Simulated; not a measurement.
CeTe2 in the UAs2-type structure

Method: r²SCAN, scalar-relativistic; no spin polarisation; PAW, 500 eV, 6×6×4 k-mesh, Gaussian smearing of 0.05 eV; PAW files: the program's generated set soft_2.

```yaml
crystal:
  lattice:
    - [4.56669, 0.00000, 0.00000]
    - [0.00000, 4.56669, 0.00000]
    - [0.00000, 0.00000, 8.83332]
  atoms:
    - { symbol: Ce, position: [0.50000, 0.00000, 0.26392] }
    - { symbol: Ce, position: [0.00000, 0.50000, 0.73608] }
    - { symbol: Te, position: [0.50000, 0.00000, 0.63298] }
    - { symbol: Te, position: [0.00000, 0.50000, 0.36702] }
    - { symbol: Te, position: [0.00000, 0.00000, 0.00000] }
    - { symbol: Te, position: [0.50000, 0.50000, 0.00000] }
```

The compound is reported in the structure type of the start.

Path: Γ–X–M–Γ–Z–R–A–Z | X–R | M–A, with Γ = (0.000, 0.000, 0.000), X = (0.000, 0.500, 0.000), M = (0.500, 0.500, 0.000), Z = (0.000, 0.000, 0.500), R = (0.000, 0.500, 0.500), A = (0.500, 0.500, 0.500) in reciprocal vectors of the calculation's cell.

**Question.** Is it a metal or an insulator, and if it has a gap, where are the band edges on this path?

**Answer.** A metal: bands cross the Fermi level.

Bands as a text map, energy in eV from the Fermi level (dashes), each leg drawn with the same width:
```
  5.57 |***  *    **   *  ******       * *****    *  ***      *****       *
  5.14 |    *       *******     **    * * ******** ***           ****  *** 
  4.71 |  **       ******* *      *  * * **    *    ** **     ***  ****    
  4.29 | ********************      ** * **     ****** *  *****     ********
  3.86 |********       ** ****************    *    *** ********            
  3.43 | ******    **********      ****** *********** ****     ************
  3.00 |***   ****** **** *  ****    **** *************** *****************
  2.57 |*   ***     *  ***********************  **** *****  *******     ***
  2.14 | ***********  * *****       ***  *******  * ***********************
  1.71 |******       * ********************      * ***** *                 
  1.29 |****        *     *******     ***       *     ***                  
  0.86 |***        *    *  ***************    **    *   **                 
  0.43 |*******************************************************************
  0.00 |*******************************************************************
 -0.43 |** *      *     *   ***       **      *     *   *                  
 -0.86 |  ***              *   **       **   *         *                   
 -1.29 |    **   *       ***     ****   * ***        **  *     ****        
 -1.71 |***  ** *       *******************  *       *****   **            
 -2.14 |   **************              **** * **********  ***      ********
 -2.57 |*** ********** ****************  *******    * *************  ****  
 -3.00 |******* **    *   *****************          *****   **    **      
 -3.43 | *** ***  *********** ***     *   **************  *****************
 -3.86 |*   **  *    ******* *         ******  ******* *         **********
 -4.29 |   ***   ****  ***            *********      **         ***        
 -4.71 |****  *****      *****************   *         *********           
 -5.14 |   ****    *    *  **        **       *     *  **                  
 -5.57 |            *  * **                    *      *                    
 -6.00 |             ****                       ******             ********
        Γ      X      M      Γ      Z      R      A      ZX       RM      A
```

For elements this heavy, spin–orbit coupling would shift levels and gaps; it isn't included here. Spin polarisation wasn't allowed in this run, so with an open shell this may not be the ground state.

The r2SCAN single point behind this (6 atoms in its input) took 37 s of wall time on 4 threads of AMD EPYC 9B45 (Zen 5), with a peak memory of 1.7 GiB. Command: `dft run input.yaml --threads 4 --pin off --max-ram 8192MiB --backend cpu --events-out ev --progress --plain --runs-dir out`. The host was shared, and the program was a development build.
